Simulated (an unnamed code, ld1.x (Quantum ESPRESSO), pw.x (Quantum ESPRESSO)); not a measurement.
## Re: does the RRKJ potential hold in the solid?

- Element: rhenium
- Generator: ld1.x (Quantum ESPRESSO) 7.5
- Type: norm-conserving RRKJ (Kleinman–Bylander form)
- Functional: PBE
- Relativity: scalar-relativistic
- Frozen core: [Xe] 4f14
- Valence charge: 7
- Reference configuration: 5d5 6s0.5 6p0 (charge +1.5)
- Partial waves: 6p (bound, empty): rc 2.35 bohr; 5d (bound): rc 1.40 bohr; 6s (bound): rc 2.60 bohr
- Local potential: the s channel
- Core correction: none
- rho0: 0.02

Crystal test: bcc Re in pw.x 7.5, no spin, 15³ k-points, Fermi–Dirac smearing 0.01 Ry, cutoffs 110/440 Ry. The reference is all-electron LAPW (unnamed code) with the same functional, mesh and smearing; V0 and B0 come from Birch–Murnaghan fits to the pressures at five volumes. Errors are pseudo minus all-electron; Δ is the rms difference of the E(V) curves that follow from these fits, minima aligned, over ±6 % about the mean V0. Mesh and smearing are coarse, so the numbers serve the comparison and aren't converged zero-temperature values; the lattice is a test structure that the element need not adopt.

```csv
V (Å³/atom),P all-electron (GPa),P pseudo (GPa)
14.327,21.30,28.94
14.704,10.39,16.81
15.081,0.89,6.24
15.458,-7.39,-2.96
15.835,-14.60,-10.97
```

All-electron: a0 = 3.115 Å (V0 = 15.12 Å³/atom), B0 = 350.4 GPa.

Pseudopotential: mean pressure error (GPa): +5.49; a0 (Å): 3.130; a0 error (%): +0.47; B0 error (%): +4.3; Δ (meV/atom): 17.0. This is a poor potential for the solid.

At the middle volume, how do free energy and pressure move when the wave cutoff is lowered (ecutrho kept at four times it)?

```json
{"cutoff (Ry)": "50", "shift of F (meV/atom)": "+765.6", "shift of P (GPa)": "-13.73"}
{"cutoff (Ry)": "66", "shift of F (meV/atom)": "+218.9", "shift of P (GPa)": "-9.74"}
{"cutoff (Ry)": "88", "shift of F (meV/atom)": "+9.4", "shift of P (GPa)": "-1.19"}
```

The run at the middle volume (120 k-points, 10 iterations) took about 43 s on one core of a shared host (Neoverse-V1, 32 threads, 247 GiB, load 16).
